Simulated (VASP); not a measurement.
# KCl, band structure: which settings are enough?

KCl, Pm-3m (no. 221), 2 atoms in the cell. TPSS; PAW potentials K_sv, Cl (PBE set). VASP 6.6.1.

Wanted: band energies at the path's corners within 0.1 eV; smallest gap over path and mesh within 0.05 eV.

What the run is for: bands; Route: KPOINTS_OPT.

Caution: the series after EDIFF ran at its loose choice, so their scatter is partly unfinished convergence.

Band energies at the path's corners: the two highest filled and two next bands alone, counted from the valence top.

POSCAR:
```
KCl
1.0
    3.8391960000      0.0000000000      0.0000000000
    0.0000000000      3.8391960000      0.0000000000
    0.0000000000      0.0000000000      3.8391960000
K Cl
1 1
Direct
    0.0000000000      0.0000000000      0.0000000000
    0.5000000000      0.5000000000      0.5000000000
```

The series start from Plane-wave cutoff (eV): 300; k-point mesh: 5 × 5 × 5; Electronic threshold (eV): 1e-6; Precision mode (PREC): Accurate; Bands in all (NBANDS): 20; Aspherical gradient terms in the spheres (LASPH): yes. Each series keeps the choices made before it, and each single choice may use up half of a tolerance.

## Plane-wave cutoff (eV)

| Plane-wave cutoff (eV) | Band energies at the path's corners, largest deviation (eV) | Smallest gap over path and mesh (eV) |
|---|---|---|
| 210 | 0.07 | 5.235 |
| 260 | 0.01 | 5.192 |
| 300 | 0.01 | 5.183 |
| 340 | 0.00 | 5.183 |
| 420 | 0.00 | 5.181 |
| 520 (reference) | 0.00 | 5.181 |

Chosen: 260, the loosest value from which every tighter one stays within half of the tolerance.

## k-point mesh

| k-point mesh | Band energies at the path's corners, largest deviation (eV) | Smallest gap over path and mesh (eV) | Time (s) |
|---|---|---|---|
| 2 × 2 × 2 | 0.11 | 5.141 | 51 |
| 3 × 3 × 3 | 0.01 | 5.186 | 45 |
| 4 × 4 × 4 | 0.00 | 5.191 | 54 |
| 5 × 5 × 5 | 0.00 | 5.192 | 56 |
| 6 × 6 × 6 | 0.00 | 5.192 | 74 |
| 7 × 7 × 7 (reference) | 0.00 | 5.192 | 67 |

Chosen: 3 × 3 × 3.

## Electronic threshold (eV)

| Electronic threshold (eV) | Band energies at the path's corners, largest deviation (eV) | Smallest gap over path and mesh (eV) | Time (s) |
|---|---|---|---|
| 0.001 | 0.00 | 5.176 | 28 |
| 0.0001 | 0.01 | 5.176 | 28 |
| 1e-5 | 0.00 | 5.183 | 31 |
| 1e-6 | 0.00 | 5.186 | 29 |
| 1e-7 (reference) | 0.00 | 5.186 | 35 |

Chosen: 0.001.

## Precision mode (PREC)

| Precision mode (PREC) | Band energies at the path's corners, largest deviation (eV) | Smallest gap over path and mesh (eV) | Time (s) |
|---|---|---|---|
| Normal | 0.00 | 5.180 | 14 |
| Accurate (reference) | 0.00 | 5.176 | 28 |

Chosen: Normal.

## Bands in all (NBANDS)

| Bands in all (NBANDS) | Band energies at the path's corners, largest deviation (eV) | Smallest gap over path and mesh (eV) | Time (s) |
|---|---|---|---|
| 10 | 0.01 | 5.155 | 9.5 |
| 11 | 0.02 | 5.178 | 13 |
| 12 | 0.02 | 5.179 | 14 |
| 14 | 0.02 | 5.180 | 15 |
| 20 | 0.02 | 5.180 | 14 |
| 30 (reference) | 0.00 | 5.168 | 18 |

Chosen: 10.

## Aspherical gradient terms in the spheres (LASPH)

| Aspherical gradient terms in the spheres (LASPH) | Band energies at the path's corners, largest deviation (eV) | Smallest gap over path and mesh (eV) | Time (s) |
|---|---|---|---|
| yes | 0.00 | 5.155 | 9.5 |
| no | 0.00 | 5.155 | 6.6 |

Chosen: yes; no would be accurate enough too and is faster here.

## All choices together

| Input | Band energies at the path's corners, largest deviation (eV) | Smallest gap over path and mesh (eV) |
|---|---|---|
| the program's defaults (naive) | 0.01 | 5.184 |
| chosen settings | 0.03 | 5.155 |
| reference settings throughout | 0.00 | 5.181 |

The tolerance is met.

## The input

INCAR:
```
SYSTEM = KCl
  METAGGA = TPSS
  ISMEAR = 0
  SIGMA = 0.03
  LWAVE = .False.
  LCHARG = .False.
  NBANDS = 10
  PREC = Normal
  LASPH = .True.
  LREAL = .False.
  ALGO = Normal
  EDIFF = 0.001
  NELM = 120
  GGA_COMPAT = .False.
  ENCUT = 260
  EFERMI = MIDGAP
  LMIXTAU = .True.
```

KPOINTS:
```
Automatic mesh
0
Gamma
  3 3 3
  0 0 0
```

KPOINTS_OPT:
```
path GXMGRX,MR
5
line-mode
reciprocal
 0.0000000000  0.0000000000  0.0000000000  G
 0.0000000000  0.5000000000  0.0000000000  X

 0.0000000000  0.5000000000  0.0000000000  X
 0.5000000000  0.5000000000  0.0000000000  M

 0.5000000000  0.5000000000  0.0000000000  M
 0.0000000000  0.0000000000  0.0000000000  G

 0.0000000000  0.0000000000  0.0000000000  G
 0.5000000000  0.5000000000  0.5000000000  R

 0.5000000000  0.5000000000  0.5000000000  R
 0.0000000000  0.5000000000  0.0000000000  X

 0.5000000000  0.5000000000  0.0000000000  M
 0.5000000000  0.5000000000  0.5000000000  R
```

Commands:
```
cat potpaw_PBE.64/K_sv/POTCAR potpaw_PBE.64/Cl/POTCAR > POTCAR
mpirun -np 1 vasp_std > vasp.out
```

The naive input happens to agree within the tolerance here, in 21 s.

Limits: this is another structure than the stable one of the compound; TPSS gaps are mostly well below measured ones; 5 points a segment give these numbers, but are too few to draw the bands.

The chosen input took VASP 6.6.1 9.5 s on 1 core (AMD EPYC 9R45 (Zen 5)), a shared host.
